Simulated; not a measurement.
Method: DFT PBE, scalar-relativistic, plane waves, PAW. All cells share a 420 eV cutoff and Γ-centred k meshes spaced at most about 0.3 Å⁻¹ (about 0.25 or finer for metals, 2π included). No spin polarisation.

Temperature and zero-point effects are left out.

Two relaxed structures of Al₃Bi₂O:

A.

```cif
data_structure
_symmetry_space_group_name_H-M 'Pmm2'
_symmetry_Int_Tables_number 25
_cell_length_a 3.2212
_cell_length_b 5.4700
_cell_length_c 7.4972
_cell_angle_alpha 90.000
_cell_angle_beta 90.000
_cell_angle_gamma 90.000
_cell_volume 132.10
loop_
_atom_site_label
_atom_site_type_symbol
_atom_site_symmetry_multiplicity
_atom_site_Wyckoff_symbol
_atom_site_fract_x
_atom_site_fract_y
_atom_site_fract_z
_atom_site_occupancy
Al1 Al 1 b 0.00000 0.50000 0.15227 1
Al2 Al 1 b 0.00000 0.50000 0.81111 1
Al3 Al 1 d 0.50000 0.50000 0.43883 1
Bi1 Bi 1 c 0.50000 0.00000 0.00065 1
Bi2 Bi 1 a 0.00000 0.00000 0.41188 1
O1 O 1 d 0.50000 0.50000 0.68526 1
```

B.

```cif
data_structure
_symmetry_space_group_name_H-M 'Pmm2'
_symmetry_Int_Tables_number 25
_cell_length_a 3.0671
_cell_length_b 4.8492
_cell_length_c 9.2924
_cell_angle_alpha 90.000
_cell_angle_beta 90.000
_cell_angle_gamma 90.000
_cell_volume 138.20
loop_
_atom_site_label
_atom_site_type_symbol
_atom_site_symmetry_multiplicity
_atom_site_Wyckoff_symbol
_atom_site_fract_x
_atom_site_fract_y
_atom_site_fract_z
_atom_site_occupancy
Al1 Al 1 d 0.50000 0.50000 0.13709 1
Al2 Al 1 d 0.50000 0.50000 0.81572 1
Al3 Al 1 b 0.00000 0.50000 0.50085 1
Bi1 Bi 1 a 0.00000 0.00000 0.97110 1
Bi2 Bi 1 c 0.50000 0.00000 0.37626 1
O1 O 1 b 0.00000 0.50000 0.69899 1
```

Question: Which form is favoured at zero pressure, and by what margin per atom?

Answer: A is lower, by 21 meV/atom. A has space group Pmm2 (No. 25), 22.0 Å³/atom and no gap on its mesh; B has space group Pmm2 (No. 25), 23.0 Å³/atom and no gap. The denser one is the lower, and pressure would at first widen the difference. In A, around Al on its first site lie 3 Al at 2.56–2.69 Å, 2 Al at 3.22 Å and 6 Bi at 3.36–3.37 Å; around Bi on its first site lie 2 Bi at 3.22 Å, 8 Al at 3.37–3.48 Å, 2 Bi at 3.48 Å and 2 O at 3.62 Å; O has 3 Al at 1.85–1.87 Å, 2 O at 3.22 Å, 6 Bi at 3.62–3.78 Å, 2 Al at 3.71 Å and 2 Al at 3.85 Å; 3 more sites not described. In B, Al on its first site has 3 Al at 2.99–3.07 Å, 6 Bi at 3.26–3.29 Å and 2 Al at 3.71 Å; Bi on its first site is surrounded by 2 Bi at 3.07 Å, 8 Al at 3.21–3.26 Å and 2 O at 3.50 Å; around O lie 3 Al at 1.84–1.88 Å, 2 O at 3.07 Å and 2 Bi at 3.50 Å; 3 more sites not described. Both come from invented guesses. The lowest form computed isn't among them: it has space group Amm2 (No. 38), 23.9 Å³/atom and lies 76 meV/atom below the best shown.

For metals, differences of a few meV/atom aren't resolved. Spin–orbit coupling, which can matter for Bi, is left out. Cells relaxed within their symmetry can be saddle points. Some types were kept out of the candidates beforehand, so the set may lack a known form.
